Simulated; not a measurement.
**Al₄BSbP₂ polymorphs, one row open**

These are results of DFT PBE, scalar-relativistic, plane waves, PAW, not measurements. All cells share a 420 eV cutoff and Γ-centred k meshes spaced at most about 0.3 Å⁻¹ (about 0.25 or finer for metals, 2π included). No spin polarisation.

These are static total energies at zero pressure. Rows are sorted by volume; energies count from the lowest form computed. Coordination counts B, P or Sb atoms around Al (for each partner element, those within 1.25 times its shortest distance or 1.15 times the sum of covalent radii, where it is the nearest in units of that sum or under 1.3).

| row | form | source | atoms | coordination | V (Å³/atom) | gap on mesh (eV) | ΔE (meV/atom) |
| --- | --- | --- | --- | --- | --- | --- | --- |
| 1 | I-42m | invented | 8 | Al 4 | 20.9 | 0 | 0 |
| 2 | Pmn2_1 | invented | 16 | Al 4 | 20.9 | 0 | 10 |
| 3 | P-42m | invented | 8 | Al 4 | 21.0 | 0 | ? |
| 4 | P-4m2 | invented | 8 | Al 4 | 21.0 | 0 | 49 |
| 5 | I-4 | invented | 8 | Al 4 | 21.0 | 0 | 58 |
| 6 | P3m1 | invented | 8 | Al 4 | 21.4 | 0 | 108 |

The cell of row 3:

```cif
data_structure
_symmetry_space_group_name_H-M 'P 1'
_symmetry_Int_Tables_number 1
_cell_length_a 5.3267
_cell_length_b 5.3267
_cell_length_c 5.9078
_cell_angle_alpha 90.000
_cell_angle_beta 90.000
_cell_angle_gamma 90.000
_cell_volume 167.63
loop_
_atom_site_label
_atom_site_type_symbol
_atom_site_fract_x
_atom_site_fract_y
_atom_site_fract_z
_atom_site_occupancy
Al1 Al 0.21093 0.78907 0.74264 1
Al2 Al 0.78907 0.21093 0.74264 1
Al3 Al 0.78907 0.78907 0.25736 1
Al4 Al 0.21093 0.21093 0.25736 1
B1 B 0.00000 0.00000 0.00000 1
Sb1 Sb 0.50000 0.50000 0.00000 1
P1 P 0.00000 0.50000 0.50000 1
P2 P 0.50000 0.00000 0.50000 1
```

Question: Estimate the missing energy, and say where the row ranks.

Answer: 40 meV/atom, which puts it above row 2 and below row 4. Counting B, P or Sb atoms around Al, row 3 and the lowest form (row 1) both have Al 4.

An observed structure of this formula, if there is one, may be missing.

The k mesh leaves some 4 meV/atom of noise in the energy of each metallic cell. These runs have no spin–orbit coupling, which can matter for Sb. Cells relaxed within their symmetry can be saddle points. Some types were kept out of the candidates beforehand, so the set may lack a known form.
